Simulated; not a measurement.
An ordered 4-atom cell of KLaSe2 on the rocksalt lattice (R-3m), relaxed with r2SCAN. It is trigonal, R-3m (No. 166); a = 4.439 Å, c = 22.816 Å in the conventional setting, 32.44 Å³ an atom. Around K lie 6 Se at 3.36 Å; around La lie 6 Se at 3.03 Å; around Se lie 3 La at 3.03 Å and 3 K at 3.36 Å.

```
K La Se
1.0
     2.21946    1.28141    7.60529
    -2.21946    1.28141    7.60529
     0.00000   -2.56282    7.60529
K La Se
1 1 2
Direct
  0.00000 0.00000 0.00000
  0.50000 0.50000 0.50000
  0.23788 0.23788 0.23788
  0.76212 0.76212 0.76212
```

3 runs of the program on this cell differ in the functional (and in the settings that go with it). Levels are in eV from each run's valence top; v1 is the last filled band, c1 the first empty one.

Run A, mean stress 0.0 GPa (compression positive):

| point | v2 | v1 | c1 | c2 |
| --- | --- | --- | --- | --- |
| Γ | 0.00 | 0.00 | 4.48 | 4.48 |
| T | -0.13 | -0.13 | 4.55 | 4.55 |
| H₂ | -0.98 | -0.62 | 4.42 | 4.85 |
| L | -0.74 | -0.47 | 3.83 | 5.29 |

Run B, mean stress 0.0 GPa (compression positive):

| point | v2 | v1 | c1 | c2 |
| --- | --- | --- | --- | --- |
| Γ | 0.00 | 0.00 | 4.15 | 4.15 |
| T | -0.12 | -0.12 | 4.22 | 4.22 |
| H₂ | -0.99 | -0.62 | 4.13 | 4.60 |
| L | -0.74 | -0.47 | 3.49 | 5.16 |

Run C, mean stress -2.9 GPa (compression positive):

| point | v2 | v1 | c1 | c2 |
| --- | --- | --- | --- | --- |
| Γ | 0.00 | 0.00 | 3.03 | 3.19 |
| T | -0.12 | -0.12 | 2.97 | 3.19 |
| H₂ | -0.86 | -0.52 | 2.82 | 2.97 |
| L | -0.66 | -0.39 | 2.63 | 3.06 |

Q: Match the runs to LDA, HSE06, DDH-PBE0.

A: A is DDH-PBE0, B is HSE06, C is LDA. In order of the gap: LDA 2.16, HSE06 3.03, DDH-PBE0 3.37 eV.

(Calculated; spin-unpolarised; the phase may be known or hypothetical.)

The runs are scalar-relativistic, without spin-orbit coupling.

The stress of a hybrid is loosely converged in these runs.

Time and hardware: 7 timed runs behind this (inputs of 4 atoms) needed 9.2 s to 9.1 min of wall time each (median 66 s), on 2 threads of Arm Neoverse N1. For example: LDA single point, 9.2 s; PBE band structure, 13 s; PBE relaxation, 55 s; r2SCAN relaxation, 66 s; HSE06 single point, 6.1 min. Launch command: `dft run input.yaml --threads 2 --pin off --max-ram 2211MiB --backend cpu --events-out ev --progress --plain --runs-dir out`. The times give a sense of scale, and aren't a controlled comparison. The hosts were shared with other jobs. The program was a development build.
